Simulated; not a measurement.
Crystal: LaS, rock salt type, 2 atoms in the cell.

These are results of HSE06, plane waves, all-electron PAW datasets generated for the crystal, Dirac's equation for the inner shells La 4p, La 4d, S 2p and those below them, point nucleus, not measurements.

Cutoff 290 eV; exchange singularity: regularized; k-mesh 4×4×4 Γ-centred; Fermi–Dirac smearing of 0.1 eV; no spin polarisation; no spin–orbit coupling.

Question: What equilibrium volume, lattice constant and bulk modulus does this give?

Answer: V₀ = 25.161 Å³/atom (a₀ = 5.861 Å), B₀ = 86.6 GPa, B₀′ = 4.46. The points behind the fit:

| V (Å³/atom) | a (Å) | E − E(min) (meV/atom) | P (GPa) |
| --- | --- | --- | --- |
| 23.379 | 5.7188 | 38.26 | 7.49 |
| 24.142 | 5.7803 | 11.32 | 3.93 |
| 24.904 | 5.8405 | 0.00 | 0.91 |
| 25.666 | 5.8995 | 1.92 | -1.65 |
| 26.429 | 5.9574 | 15.05 | -3.81 |

The k-mesh is coarse, so these values belong to this mesh and can lie far from the converged ones.
